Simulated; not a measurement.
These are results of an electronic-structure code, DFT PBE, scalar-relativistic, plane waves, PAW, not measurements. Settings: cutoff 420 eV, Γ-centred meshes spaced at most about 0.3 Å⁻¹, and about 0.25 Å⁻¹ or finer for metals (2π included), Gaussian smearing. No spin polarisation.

These are static total energies at zero pressure.

Task: Which of these relaxed structures of ScBiTe₃S is the lowest in energy?
A. Space group P4mm (No. 99), tetragonal, a = 5.187 Å, c = 9.957 Å. Sc has 4 Te at 2.91 Å; around Bi lie 1 Te at 2.73 Å and 1 S at 3.28 Å; Te on a site of symmetry 2mm is surrounded by 2 S at 2.75 Å and 2 Sc at 2.91 Å; S is surrounded by 4 Te at 2.75 Å and 1 Bi at 3.28 Å; 1 more site not described.
B. Space group P-6m2 (No. 187), hexagonal, a = 6.096 Å, c = 5.144 Å. Sc has 6 Te at 3.12 Å, 3 Bi at 3.52 Å and 3 S at 3.52 Å; around Bi lie 3 Sc at 3.52 Å, 3 S at 3.52 Å and 12 Te at 3.99 Å; Te has 4 Te at 3.05 Å, 2 Sc at 3.12 Å, 2 S at 3.12 Å and 4 Bi at 3.99 Å; S has 6 Te at 3.12 Å, 3 Sc at 3.52 Å and 3 Bi at 3.52 Å.

Result: A. The other, B, lies 55 meV/atom higher. Counting Bi, Sc or Te atoms around S (for each partner element, those within 1.25 times its shortest distance or 1.15 times the sum of covalent radii, where it is the nearest in units of that sum or under 1.3; a plus sign parts groups by distance over the sum of covalent radii; the shortest distance is added where it exceeds 1.18 times the sum of covalent radii): A has S 4+1; B has S 9 from 3.1 Å. Both come from invented guesses. The lowest form computed isn't among them: it has space group P4/mmm (No. 123), 32.7 Å³/atom and lies 20 meV/atom below the best shown. Even the lowest of the cells shown lies +0.04 eV/atom against the elements.

No dispersion correction is applied, so the spacing and binding between layers, chains or molecules are poorly described (P4mm), and this can change margins and order among such cells. These runs have no spin–orbit coupling, which can matter for Bi and Te. Cells relaxed within their symmetry can be saddle points. Some structure types and database cells were kept out of the candidates from the start, so a known form may be missing.
